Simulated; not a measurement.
Rocksalt GeSe was relaxed with 4 functionals in a plane-wave code, cell and atoms free, the symmetry of the start kept (meshes: PBE 8×8×8, r2SCAN 8×8×8, PBEsol 8×8×8, LDA 8×8×8). The cell comes from a prototype generator: it can be a known phase or a hypothetical one. Spin polarisation is off.

The PBEsol result:
Space group Fm-3m (No. 225). a = 5.561 Å, b = 5.561 Å, c = 5.561 Å, α = 90.00°, β = 90.00°, γ = 90.00°
```json
{"atom": "Ge", "site": "4a", "symmetry": "m-3m", "x": "0.0000", "y": "0.0000", "z": "0.0000"}
{"atom": "Se", "site": "4b", "symmetry": "m-3m", "x": "0.5000", "y": "0.0000", "z": "0.0000"}
```

Space group Fm-3m (No. 225), cubic; conventional cell a = 5.561 Å, 21.50 Å³ an atom. Ge has 6 Se at 2.78 Å; Se has 6 Ge at 2.78 Å.

Q: Order the functionals by the relaxed volume, smallest first.
A. PBEsol
B. LDA
C. PBE
D. r2SCAN

A: B (20.99 Å³/atom), A (21.50 Å³/atom), D (22.21 Å³/atom), C (22.68 Å³/atom).

Q: How does the cell change with LDA?

A: a = 5.517 Å; the volume differs by -2.3 % from PBEsol's. Around Ge lie 6 Se at 2.76 Å; around Se lie 6 Ge at 2.76 Å.

Q: How does the cell change with PBE?

A: a = 5.662 Å; the volume differs by +5.5 % from PBEsol's. Around Ge lie 6 Se at 2.83 Å; around Se lie 6 Ge at 2.83 Å.

Q: Held at the r2SCAN cell, what mean stress do LDA and PBE find, and does its sign point to their own minimum?

A: Yes. LDA -3.59 GPa, and its relaxed volume is -5.5 % from r2SCAN's; PBE +1.28 GPa, and its relaxed volume is +2.1 % from r2SCAN's. Compression counts positive, so a positive stress asks for a larger cell.

Wall-clock times with 2 atoms in the input: LDA single point, 1.1 s; PBE band structure, 1.3 s; LDA relaxation, 3.4 s; PBEsol relaxation, 3.6 s; PBE relaxation, 5.2 s; r2SCAN relaxation, 6.6 s. They ran on 2 threads (processor not recorded). Each time covers all that its run computed. The program was a development build.
